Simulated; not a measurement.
Theory: DFT PBE, scalar-relativistic, plane waves, PAW. Settings: cutoff 420 eV, Γ-centred meshes spaced at most about 0.3 Å⁻¹, and about 0.25 Å⁻¹ or finer for metals (2π included), Gaussian smearing. No spin polarisation.

Temperature and zero-point effects are left out.

Compare these two cells of Ge2F, each relaxed at this level.

1. Space group Fmmm (No. 69), orthorhombic, a = 2.877 Å, b = 5.157 Å, c = 13.181 Å. Around Ge lie 2 F at 2.42 Å; F has 4 Ge at 2.42 Å.

2. Space group P6/mmm (No. 191), hexagonal, a = 4.364 Å, c = 2.931 Å. Around Ge lie 3 Ge at 2.52 Å, 6 F at 2.91 Å and 2 Ge at 2.93 Å; around F lie 12 Ge at 2.91 Å and 2 F at 2.93 Å (long contacts).

Question: Which form is favoured at zero pressure, and by what margin per atom?

Answer: Cell 1 is lower, by 67 meV/atom. Cell 1 has space group Fmmm (No. 69), 16.3 Å³/atom and no gap on its mesh; cell 2 has space group P6/mmm (No. 191), 16.1 Å³/atom and no gap. Counting F atoms around Ge (those within 1.25 times the shortest such distance or 1.15 times the sum of covalent radii; the shortest distance is added where it is long for a bond), cell 1 has Ge 2 from 2.4 Å and cell 2 has Ge 6 from 2.9 Å. Cell 2 holds Ge–Ge nets (shortest 2.52 Å); in cell 1 the shortest Ge–Ge distance is 2.88 Å, near bonding range too. Both come from invented guesses. The lowest form computed isn't among them: it has space group Immm (No. 71), 17.3 Å³/atom and lies 148 meV/atom below the best shown.

No dispersion correction is applied, so the spacing and binding between layers, chains or molecules are poorly described (Fmmm), and this can change margins and order among such cells. In Fmmm, P6/mmm an odd number of electrons in the primitive cell allows no gap without spin; a larger cell or a magnetic state could open one. Cells relaxed within their symmetry can be saddle points. Some candidate types were left out of the draw beforehand, so a known form may be missing.

The Fmmm cell's advantage of 67 meV/atom probably reflects better Ge–F attraction, which outweighs the stronger Ge–Ge bonding of its rival. In P6/mmm the Ge nets, at 2.52 Å, come close to normal single bonds, but fluorine sits in a site far too large for it, with its nearest Ge at 2.91 Å. Fmmm shortens that contact to 2.42 Å while stretching the closest Ge–Ge distance to 2.88 Å, which is weak bonding at best. The nearly equal volumes suggest that packing density is not what separates the two.

Even 2.42 Å is much longer than an ordinary Ge–F bond. Fluorine, small and strongly electronegative, normally binds germanium through one short terminal bond or a few bridging ones, so both cells serve it poorly. The ranking is therefore one between two unfavourable arrangements, as the Immm form 148 meV/atom below Fmmm confirms. Whether any Ge2F phase would survive disproportionation into germanium and a higher fluoride is not shown by these energies.
